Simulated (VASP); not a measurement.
Set up this calculation in VASP 6.6.1, as the native input.

- Task: single point
- Functional: PBE
- Potentials or basis: VASP PAW PBE potentials, release 64 (Sn_d, S)
- Cutoff: 520 eV
- k mesh: 2 × 2 × 1
- Occupations: fermi-dirac, width 0.05 eV
- Spin: no spin polarisation
- Dipole correction: no
- Further INCAR settings: ALGO = Fast; EDIFF = 1e-06; NBANDS = 71

The structure of Sn5S8 lies in POSCAR:

```
Sn5S8
1.0
    7.4000000000      0.0000000000      0.0000000000
   -3.7000000000      6.4085880000      0.0000000000
    0.0000000000      0.0000000000     13.9000000000
Sn S
5 8
Direct
    0.0189261823      0.0112037160      0.1935251799
   -0.0024242535      0.4913406822      0.1808633094
    0.5007346211      0.0005773503      0.1560431655
    0.5030387063      0.4867530882      0.1546043165
    0.2066547161      0.8523094323      0.4016043165
    0.3394305472      0.1859692026      0.2966043165
    0.1903395857      0.3489224147      0.0723812950
    0.3625696615      0.6870312150      0.2809712230
    0.1603986912      0.8641217067      0.0780575540
    0.8320084311      0.2124492946      0.2951294964
    0.6755060468      0.3324445260      0.0637338129
    0.8359609746      0.6967057330      0.2989424460
    0.7128742237      0.8555862852      0.0876906475
```

The cell was built by a generator and needn't be a form met in nature.

One way to write it, as run:

INCAR

```
ALGO = Fast
EDIFF = 1E-6
ENCUT = 520
GGA = PE
ISIF = 2
ISMEAR = -1
LASPH = T
LCHARG = F
LREAL = F
LWAVE = F
NBANDS = 71
NELM = 80
PREC = Accurate
SIGMA = 0.05
```

KPOINTS

```
k-points
0
Gamma
  2 2 1
```

Potentials or basis: VASP PAW PBE potentials, release 64 (Sn_d, S).

Command:

```console
$ cat potpaw_PBE.64/Sn_d/POTCAR potpaw_PBE.64/S/POTCAR > POTCAR
$ mpirun -np 1 vasp_std > vasp.out
```

It gave:

* Largest force: 2.451 eV/Å
* Band gap on the k mesh: none (metal or under the smearing width)

Caveat: the k mesh is coarse (spacing up to 0.49 Å⁻¹), so the values aren't converged.

Run time: 6.2 min on 1 thread of Intel(R) Xeon(R) Platinum 8488C (Sapphire Rapids) (shared host), peak memory 0.76 GiB.
